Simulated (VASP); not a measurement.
Write the native input for VASP 6.6.1 that does the following.

```yaml
Task: single point
Functional: PBE
Potentials_or_basis: VASP PAW PBE potentials, release 64 (Lu, N)
Cutoff: 520 eV
k_mesh: 8 × 8 × 8
Occupations: gaussian, width 0.05 eV
Spin: no spin polarisation
Dipole_correction: no
Further_INCAR_settings: ALGO = Normal; EDIFF = 1e-07; NBANDS = 22
```

The structure of LuN lies in POSCAR:

```
LuN
1.0
    2.9435306516      0.0000000000      0.0000000000
    0.0000000000      2.9435306516      0.0000000000
    0.0000000000      0.0000000000      2.9435306516
Lu N
1 1
Direct
    0.0000000000      0.0000000000      0.0000000000
    0.5000000000      0.5000000000      0.5000000000
```

The cell comes from a database or a generator and needn't be the stable form of this composition.

The input as run:

INCAR

```
SYSTEM = LuN
PREC = Accurate ; ENCUT = 520
EDIFF = 1E-7 ; ISMEAR = 0
SIGMA = 0.05 ; LREAL = .FALSE.
LASPH = .TRUE. ; NELM = 100
ALGO = Normal ; ISIF = 2
LWAVE = .FALSE. ; LCHARG = .FALSE.
GGA = PE ; NBANDS = 22
```

KPOINTS

```
regular mesh
0
G
  8 8 8
  0 0 0
```

Potentials or basis: VASP PAW PBE potentials, release 64 (Lu, N).

Command:

```console
$ cat potpaw_PBE.64/Lu/POTCAR potpaw_PBE.64/N/POTCAR > POTCAR
$ mpirun -np 1 vasp_std > vasp.out
```

It gave:

- Pressure: -0.6 GPa
- Band gap on the k mesh: none (metal or under the smearing width)

It took 9.8 s on 1 thread of Intel(R) Xeon(R) 6975P-C (Granite Rapids) (shared host), peak memory 0.16 GiB.
